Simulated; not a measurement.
System: DyN (rock salt type), 2 atoms in the cell.

The calculation used PBE, plane waves, PAW datasets (earlier set, tuned by hand) (development build).

Cutoff 870 eV; k-mesh 8×8×8 Γ-centred; Fermi–Dirac smearing of 0.1 eV; no spin polarisation; no spin–orbit coupling.

```
Dy N
1.0
     0.00000    2.45250    2.45250
     2.45250    0.00000    2.45250
     2.45250    2.45250    0.00000
Dy N
1 1
Direct
  0.00000 0.00000 0.00000
  0.50000 0.50000 0.50000
```

**Question.** Is the cell under compression or tension, and by how much?

**Answer.** The pressure is -3.29 GPa, so at these settings the cell is stretched and would shrink.

**Question.** Metal or insulator on this mesh?

**Answer.** No gap opens on the mesh: metallic.

The stress includes the program's correction for the finite plane-wave basis.

The k-mesh is modest, so these values aren't fully converged in k. The open f shell is treated without spin here, so this is a model state and not the ground state.
